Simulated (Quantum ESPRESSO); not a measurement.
## CuO: phonons with PBE+D3(BJ)

Crystal: CuO.

```
Cu O
1.0
     2.55255    0.00000    0.00000
     0.00000    2.55255    0.00000
     0.00000    0.00000    2.55255
Cu O
1 1
Direct
  0.00000 0.00000 0.00000
  0.50000 0.50000 0.50000
```

Measurements of this composition are mostly on another form, of space group No. 15.

- Program: Quantum ESPRESSO 7.5
- Task: phonons
- Functional: PBE
- Dispersion: D3(BJ)
- Potentials or basis: SSSP 1.3 efficiency PBE
- Cutoff: 748 eV
- Density cutoff: 5987 eV
- k mesh: 10 × 10 × 10
- Occupations: cold, width 0.2 eV
- Spin: no spin polarisation
- Mixing beta: 0.5
- Most SCF iterations: 120
- SCF threshold: 4e-10 Ry

* Relaxed volume: 8.84 Å³/atom
* Relaxed cell: a = 2.605 Å, b = 2.605 Å, c = 2.605 Å, α = 90.00°, β = 90.00°, γ = 90.00°
* Space group after relaxing (to 0.05 Å): Pm-3m (No. 221)
* Pressure after relaxing: 0.2 GPa
* Band gap on the k mesh: none (metal or under the smearing width)
* Highest phonon frequency at Γ: 170 cm⁻¹

Step by step:
| step | energy change (eV) | largest force (eV/Å) | pressure (GPa) | volume (Å³) |
| --- | --- | --- | --- | --- |
| 1 | 0.0000 | 0.0000 | 13.61 | 16.63 |
| 2 | -0.0413 | 0.0000 | -1.42 | 17.81 |
| 3 | -0.0419 | 0.0000 | -0.18 | 17.69 |
| 4 | -0.0419 | 0.0000 | 0.00 | 17.68 |

Final structure:
```yaml
crystal:
  lattice:
    - [2.60494, 0.00000, 0.00000]
    - [0.00000, 2.60494, 0.00000]
    - [0.00000, 0.00000, 2.60494]
  atoms:
    - { symbol: Cu, position: [0.00000, 0.00000, 0.00000] }
    - { symbol: O, position: [0.50000, 0.50000, 0.50000] }
```

Levels at points of the mesh, in eV from the Fermi level:
```
              k point  band 6  band 7  band 8  band 9  band 10  band 11  band 12  band 13
   (0.00, 0.00, 0.00)   -1.94   -1.63   -1.63   -1.63     0.85    15.84    15.84    20.04
  (0.00, 0.00, -0.50)   -1.56   -1.15    0.41    0.41     6.56     8.10    17.73    17.91
 (0.00, -0.50, -0.50)   -2.10   -2.10   -1.17   -0.96     5.29    11.56    11.56    17.38
(-0.50, -0.50, -0.50)   -1.14    0.32    0.32    0.32     7.00     7.00     7.00    13.39
```

Phonon frequencies in cm⁻¹ (negative: imaginary):
```
              q point        frequencies
(0.000, 0.000, 0.000)  4 4 4 170 170 170
```

Optical modes at Γ, degenerate ones joined:
```
cm⁻¹  components  symmetry  active in
 170           3       T1u         IR
```

Run time: 4.3 min on 1 thread of Arm Neoverse V1 (shared host), peak memory 0.13 GiB.

Caveat: the mesh is thin for the phonons of a metal; an odd number of electrons without spin polarisation forces a metal; a magnetic or distorted state may lie lower; the run has no spin polarisation; semilocal functionals often make such compounds metallic where correlation or magnetic order opens a gap, which also shifts bond lengths; pairwise dispersion overbinds metals, which lowers pressure and volume. With open d or f shells a metallic result of PBE can be an artefact of self-interaction; +U or a hybrid may open a gap.
